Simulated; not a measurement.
The calculation used DFT PBE, scalar-relativistic, plane waves, PAW. Cutoff 420 eV, Γ-centred meshes of about 0.25 Å⁻¹ or finer for metals and 0.3 Å⁻¹ for insulators (2π included), Gaussian smearing. No spin polarisation.

These are static total energies at zero pressure.

Two forms of Zn₂Sb₃O₂ were relaxed alike.

A.

```yaml
crystal:
  lattice:
    - [3.34637, 0.00000, 0.00000]
    - [-1.67319, 2.89804, 0.00000]
    - [0.00000, 0.00000, 14.65755]
  atoms:
    - { symbol: Zn, position: [0.33333, 0.66667, 0.57991] }
    - { symbol: Zn, position: [0.66667, 0.33333, 0.42009] }
    - { symbol: Sb, position: [0.66667, 0.33333, 0.18644] }
    - { symbol: Sb, position: [0.33333, 0.66667, 0.81356] }
    - { symbol: Sb, position: [0.00000, 0.00000, 0.00000] }
    - { symbol: O, position: [0.66667, 0.33333, 0.58099] }
    - { symbol: O, position: [0.33333, 0.66667, 0.41901] }
```

B.

```yaml
crystal:
  lattice:
    - [3.02375, 0.00000, 0.00000]
    - [0.00000, 3.02375, 0.00000]
    - [0.00000, 0.00000, 14.65572]
  atoms:
    - { symbol: Zn, position: [0.00000, 0.00000, 0.01402] }
    - { symbol: Zn, position: [0.50000, 0.50000, 0.16029] }
    - { symbol: Sb, position: [0.50000, 0.50000, 0.79227] }
    - { symbol: Sb, position: [0.50000, 0.50000, 0.37814] }
    - { symbol: Sb, position: [0.50000, 0.50000, 0.58568] }
    - { symbol: O, position: [0.00000, 0.00000, 0.15793] }
    - { symbol: O, position: [0.50000, 0.50000, 0.00766] }
```

Question: Which would you expect to be lower, and how large is the difference?

Answer: B is lower, by 33 meV/atom. A has space group P-3m1 (No. 164), 20.3 Å³/atom and no gap on its mesh; B has space group P4mm (No. 99), 19.1 Å³/atom and no gap. Counting Sb or Zn atoms around O (for each partner element, those within 1.25 times its shortest distance or 1.15 times the sum of covalent radii, where it is the nearest in units of that sum or under 1.3; a plus sign parts groups by distance over the sum of covalent radii), A has O 3+1 and B has O 5. B holds Sb–Sb nets (shortest 3.02 Å); in A the shortest Sb–Sb distance is 3.35 Å, near bonding range too. Both come from trial cells of a structure search, whose lowest cell (P3m1, 19.4 Å³/atom) lies 74 meV/atom below the lower of the two.

Weakly bound directions are ill-defined at this level, which has no dispersion term (P-3m1, P4mm), and this can change margins and order among such cells. Spin–orbit coupling, which can matter for Sb, is left out. In P-3m1, P4mm an odd number of electrons in the primitive cell allows no gap without spin; a larger cell or a magnetic state could open one. With atoms moved at random, A (by 107 meV/atom) fell into a lower structure. B had no clear such test and can be a saddle point. Some candidate types were left out of the draw beforehand, so a known form may be missing.

Run times: 3 of the runs behind this (PBE cell relaxation; inputs of 7 atoms) took 4.1 to 12 min of wall time each, on one thread of Arm Neoverse V2. Launch command: `dft run input.yaml --threads 1 --pin off --max-ram 2560MiB --backend cpu --events-out ev --progress --plain --runs-dir out`. The hosts were shared with other jobs. The program was a development build.
